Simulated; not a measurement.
**SbS3 polymorphs, one row open**

These are results of an electronic-structure code, DFT PBE, scalar-relativistic, plane waves, PAW, not measurements. Settings: cutoff 420 eV, Γ-centred meshes spaced at most about 0.3 Å⁻¹, and about 0.25 Å⁻¹ or finer for metals (2π included), Gaussian smearing. No spin polarisation.

Temperature and zero-point effects are left out. Rows are sorted by volume; energies count from the lowest form computed. Coordination counts S atoms around Sb (those within 1.25 times the shortest such distance or 1.15 times the sum of covalent radii, 1.27 where that leaves under three; a plus sign parts nearer from farther groups; the shortest distance is added where it exceeds 1.18 times the sum of covalent radii). The table shows 6 of 8 forms computed.

```
row                     form    source  atoms       coordination  V (Å³/atom)  gap on mesh (eV)  ΔE (meV/atom)
  1  BiF3 (D0_3) type, Fm-3m  invented      4  Sb 8+6 from 2.9 Å         18.7                 0              ?
  2                   P4/mmm  invented      4  Sb 8+4 from 2.9 Å         18.8                 0            339
  3                    Im-3m  invented      4               Sb 6         20.9                 0              0
  4                   I4/mmm  invented      4               Sb 4         21.0                 0            151
  5                   P6/mmm  invented      4               Sb 6         21.5                 0            352
  6                   P4/mmm  invented      4               Sb 4         30.1                 0             58
```

The cell of row 1:

```yaml
crystal:
  lattice:
    - [0.00000, 3.34176, 3.34176]
    - [3.34176, 0.00000, 3.34176]
    - [3.34176, 3.34176, 0.00000]
  atoms:
    - { symbol: Sb, position: [0.00000, 0.00000, 0.00000] }
    - { symbol: S, position: [0.25000, 0.25000, 0.25000] }
    - { symbol: S, position: [0.75000, 0.75000, 0.75000] }
    - { symbol: S, position: [0.50000, 0.50000, 0.50000] }
```

Question: How far above the lowest form does the open row lie?

Answer: 299 meV/atom, which puts it above row 4 and below row 2. Counting S atoms around Sb, row 1 has Sb 8+6 from 2.9 Å and the lowest form (row 3) has Sb 6.

An observed structure of this formula, if there is one, may be missing.

Weakly bound directions are ill-defined at this level, which has no dispersion term (P4/mmm at 30.1 Å³/atom, I4/mmm), and this can change margins and order among such cells. Spin–orbit coupling, which can matter for Sb, is left out. In Im-3m, P4/mmm at 30.1 Å³/atom, I4/mmm, Fm-3m, P4/mmm at 18.8 Å³/atom and others an odd number of electrons in the primitive cell allows no gap without spin; a larger cell or a magnetic state could open one. Even the lowest of the cells shown lies +0.28 eV/atom against the elements. Cells relaxed within their symmetry can be saddle points. Some types were kept out of the candidates beforehand, so the set may lack a known form.

Packing more sulfur around antimony doesn't pay here: the BiF3-type cell lies 299 meV/atom above the six-coordinate Im-3m form. Its shortest Sb–S contacts, at 2.9 Å, are well beyond a normal single bond, so many weak contacts probably replace fewer, stronger covalent ones. Coordination number alone doesn't set the order, however, since the P6/mmm cell also has six sulfur neighbours and is the highest of those listed, at 352 meV/atom. Nor does density, as that cell is less compact than the lowest form.

The composition itself is awkward. With only isolated sulfide ions, antimony would have to exceed its group oxidation state, so some sulfur must stay partly oxidised, normally by forming S–S bonds. Trivalent antimony also favours lopsided surroundings that accommodate its lone pair. Small, highly symmetric cells leave little room for either, which suggests that the ranking compares constrained frameworks rather than the bonding SbS3 would prefer. It doesn't test separation into Sb2S3 and sulfur, the chemically natural outcome.
